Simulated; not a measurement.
Single point with PBE, no spin polarisation. Cutoff 420 eV, PAW datasets, 5×5×5 Γ-centred k mesh, tetrahedron filling.

Computed maps in the lattice plane spanned by b (left to right, 5.00 Å, 15 points from zero) and c (bottom to top, 5.00 Å, 15 points from zero), 90° apart, at height 0.000 along a. The fields are smooth PAW ones with compensation charges, not the true ones near nuclei.

Valence density. Digits on a logarithmic scale: 0 up to 0.03 e/Å³, each further digit a factor of 1.6, 9 from 1.3 e/Å³ up:
```
998656788765689
986557999975568
665568999986556
555569999996555
555568999986555
665556899865556
766555677655566
766555677655566
665556899865556
555568999986555
555569999996555
665568999986556
986557999975568
998656788765689
999655677655699
```

ELF. Ten even steps from '0' (0.04) to '9' (0.75):
```
003542355324530
334522799722543
556415977951465
665426955962456
445524899842554
434542488424543
333553333335533
333553333335533
434542488424543
445524899842554
665426955962456
556415977951465
334522799722543
003542355324530
903564433446530
```

Q: The cell is GeMo$_{3}$. Which atoms lie within 0.2 Å of this plane, and where (fractions of b and c)?

A: Ge at (0.00, 0.00), Mo at (0.50, 0.75), Mo at (0.50, 0.25). The whole cell:
```
Ge Mo
1.0
     5.00493    0.00000    0.00000
     0.00000    5.00493    0.00000
     0.00000    0.00000    5.00493
Ge Mo
2 6
Cartesian
  0.0000 0.0000 0.0000
  2.5025 2.5025 2.5025
  1.2512 0.0000 2.5025
  2.5025 3.7537 0.0000
  3.7537 0.0000 2.5025
  2.5025 1.2512 0.0000
  0.0000 2.5025 3.7537
  0.0000 2.5025 1.2512
```

Origin: a known structure type with other elements, at an estimated volume, so it need not be a known compound. Caveats: empty levels are not fully converged.

Timing: the run behind this (8 atoms in its input) needed 64 s of wall time on one thread (processor not recorded). The program was a development build.
